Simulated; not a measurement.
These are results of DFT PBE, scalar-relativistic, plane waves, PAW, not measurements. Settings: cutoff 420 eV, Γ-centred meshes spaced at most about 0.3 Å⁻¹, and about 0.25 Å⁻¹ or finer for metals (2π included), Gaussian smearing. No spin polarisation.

All energies are static (0 K, no zero-point motion).

Two relaxed structures of Zr2Te3O:

A. Space group I4/mmm (No. 139), tetragonal, a = 5.883 Å, c = 9.686 Å. Around Zr lie 1 O at 1.96 Å and 5 Te at 2.88–2.98 Å; around Te on a site of symmetry -4m2 lie 4 Zr at 2.98 Å; Te on a site of symmetry 4/mmm is surrounded by 2 Zr at 2.88 Å; O has 2 Zr at 1.96 Å.

B. Space group Cm (No. 8), monoclinic, a = 8.333 Å, b = 8.206 Å, c = 6.372 Å, β = 130.2°. Zr on its first site has 1 O at 2.04 Å and 5 Te at 2.79–2.98 Å; Zr on its second site has 1 O at 1.90 Å and 5 Te at 2.97–3.10 Å; around Te on a site of symmetry 1 lie 4 Zr at 2.89–3.10 Å; Te on a site of symmetry m has 1 Zr at 2.79 Å and 1 Zr at 3.04 Å; O is surrounded by 1 Zr at 1.90 Å and 1 Zr at 2.04 Å.

Task: Which is lower in energy, and by how much?

Result: They are level within the accuracy (4 meV/atom apart, with B the lower in these runs). A has space group I4/mmm (No. 139), 27.9 Å³/atom and no gap on its mesh; B has space group Cm (No. 8), 27.7 Å³/atom and no gap. Counting O or Te atoms around Zr (for each partner element, those within 1.25 times its shortest distance or 1.15 times the sum of covalent radii, where it is the nearest in units of that sum or under 1.3; a plus sign parts groups by distance over the sum of covalent radii; a slash parts the counts of unlike sites), A has Zr 1+5 and B has Zr 1+5/6. Origin: A, invented; B, invented, then shaken at random and relaxed again.

The k mesh leaves some 4 meV/atom of noise in the energy of each metallic cell. Spin–orbit coupling, which can matter for Te, is left out. Cells relaxed within their symmetry can be saddle points.
